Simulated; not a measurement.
A crystal relaxed with r2SCAN has space group Pmn2_1 (No. 31) and a = 3.773 Å, b = 7.847 Å, c = 5.415 Å.

| atom | site | x | y | z |
| --- | --- | --- | --- | --- |
| B | 2a | 0.0000 | 0.5983 | 0.0121 |
| As | 2a | 0.5000 | 0.5866 | 0.7957 |
| Xx | 2a | 0.0000 | 0.1441 | 0.0059 |
| As | 2a | 0.5000 | 0.1658 | 0.6863 |

With r2SCAN the valence top lies at Y and the conduction bottom at Γ, 0.069 eV higher; the smallest vertical gap, at Γ, is 0.071 eV. (With 0.02 eV of smearing so small a gap leaves both edges partly filled, and it could close between the points sampled.) Least and direct gap differ so little that the kind isn't settled. With HSE06 the valence top lies at Y and the conduction bottom at Γ, 0.395 eV higher; the smallest vertical gap, at Γ, is 0.398 eV. Least and direct gap differ so little that the kind isn't settled. Meshes: r2SCAN 8×4×6, HSE06 4×2×4.

Q: Which element is Xx?
A. Ga
B. In
C. Tl
D. Al

A: B. Xx is In: an ordered 8-atom cell of InBAs2 on the zincblende lattice (Pmn2_1). Around B lie 4 As at 2.08–2.22 Å; around As lie 3 B at 2.11–2.22 Å and 1 In at 2.63 Å; around In lie 4 As at 2.57–2.63 Å; around As lie 1 B at 2.08 Å and 3 In at 2.57–2.62 Å.

Note: simulated data, non-magnetic, for a generated structure that need not be the stable one.

No spin-orbit coupling is included; it can move band edges with weight on the heavy atoms by tenths of an eV.

The meshes of the hybrids are coarse, so their gaps aren't converged to the digits shown.

Run times: 5 timed runs behind this (inputs of 8 atoms) needed 26 s to 2.2 min of wall time each (median 53 s), on 4 threads of Arm Neoverse V2. Among them: r2SCAN single point, 31 s; r2SCAN relaxation, 75 s; HSE06 single point, 2.2 min. Launch command: `dft run input.yaml --threads 4 --pin off --max-ram 6451MiB --backend cpu --events-out ev --progress --plain --runs-dir out`. Each time covers all that its run computed. The hosts were shared with other jobs. The program was a development build.
